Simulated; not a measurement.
InBi with Si replacing Bi — gradients around a point defect

Defect: Si replacing Bi, cell charge -1, 32 atoms; a supercell of InBi (space group P4/nmm) built from a computed structure from the Materials Project (it need not be an observed phase), with the ions relaxed around the defect (PBE).

Space group P4mm (No. 99); a = 9.8216, c = 10.4446 Å.

```csv
site,Wyckoff,site symmetry,x,y,z
In1,4f,.m.,0.5000,0.7354,0.0144
In2,4f,.m.,0.5000,0.7494,0.4954
In5,4e,.m.,0.0000,0.7466,0.9933
In6,4e,.m.,0.0000,0.7507,0.5028
Si,1b,4mm,0.5000,0.5000,0.1707
Bi18,1b,4mm,0.5000,0.5000,0.6937
Bi19,2c,2mm.,0.5000,0.0000,0.1799
Bi20,2c,2mm.,0.5000,0.0000,0.6909
Bi23,1a,4mm,0.0000,0.0000,0.1751
Bi24,1a,4mm,0.0000,0.0000,0.6892
Bi25,4d,..m,0.2475,0.7525,0.3163
Bi26,4d,..m,0.2566,0.7434,0.8102
```

One atom of each set is listed.

All values are calculated (DFT, r2SCAN, plane waves and PAW, scalar-relativistic, 500 eV cutoff, Γ-centred 2×2×2 k-points, Fermi–Dirac smearing 0.01 eV, cell charge -1), not measured.

V_zz is the principal component of the electric field gradient with the largest magnitude, η = (V_xx − V_yy)/V_zz and C_Q = eQV_zz/h.

Moments used: Q(115In) = 772.0 mb; Q(209Bi) = -516.0 mb. A dash for C_Q marks nuclei without such a moment.

Task: What gradients do the nuclei at and around the defect feel?

Result: The run is not spin-polarised.

| site | atoms alike | distance (Å) | to the next image (Å) | V_zz (10²¹ V/m²) | η | C_Q (MHz) |
| --- | --- | --- | --- | --- | --- | --- |
| Si | 1 | 0.00 | 9.82 | -1.07 | 0.00 | – |
| In1 | 4 | 2.83 | 7.69 | -6.76 | 0.29 | -126 |
| Bi25 | 4 | 3.82 | 7.90 | -4.13 | 0.38 | 51.5 |
| In2 | 4 | 4.18 | 7.47 | 2.92 | 0.76 | 54.4 |
| Bi19 | 2 | 4.91 | 4.91 | 6.84 | 0.77 | -85.3 |
| Bi18 | 1 | 4.98 | 5.46 | -5.02 | 0.00 | 62.6 |
| Bi26 | 4 | 5.06 | 7.49 | -8.43 | 0.24 | 105 |
| In5 | 4 | 5.78 | 5.78 | 0.96 | 0.74 | 17.9 |
| In6 | 4 | 6.50 | 6.50 | 0.94 | 0.69 | 17.5 |
| Bi24 | 1 | 8.57 | 8.57 | -3.27 | 0.00 | 40.8 |

The nearest sites are listed, then the nearest (where missing) and the farthest of each element: 10 of 12 sites, with |V_zz| up to 4.96 on the others.

In the pure host the sites of Bi and In aren't cubic and carry a gradient already, which isn't given here, so their values aren't the defect's effect alone.

The impurity has 4 In at 2.83 Å.

The run isn't spin-polarised, and a state with spin may lie lower. The defect repeats with the cell of 32 atoms, so it feels its images. Bi19, Bi18, In5, In6 and Bi24 lie about as near to a second image as to the first, so V_zz and η there (zeros too) aren't those beside a lone defect. The relaxation keeps the site symmetry 4mm of the start, so the impurity can move only along its axis; a distortion that would localise the partly filled state isn't explored. A uniform background compensates the cell's charge. The defect cell has no gap above 0.1 eV on its mesh, so the values can hang on the smearing and the k-mesh. Spin–orbit coupling is left out, which by the program's warning shifts gradients at and beside heavy atoms such as Bi by some per cent, and by up to a factor of two. At these positions the forces reach 0.5 eV/Å with r2SCAN.

Time and hardware: the run behind this (32 atoms in its input) took 1.9 min (wall time) on 4 threads of Arm Neoverse V1, with a peak memory of 6.7 GiB. Command: `dft run input.yaml --threads 4 --pin off --max-ram 8192MiB --backend cpu --events-out ev --progress --plain --runs-dir out`. The machine was shared, and the program was a development build.
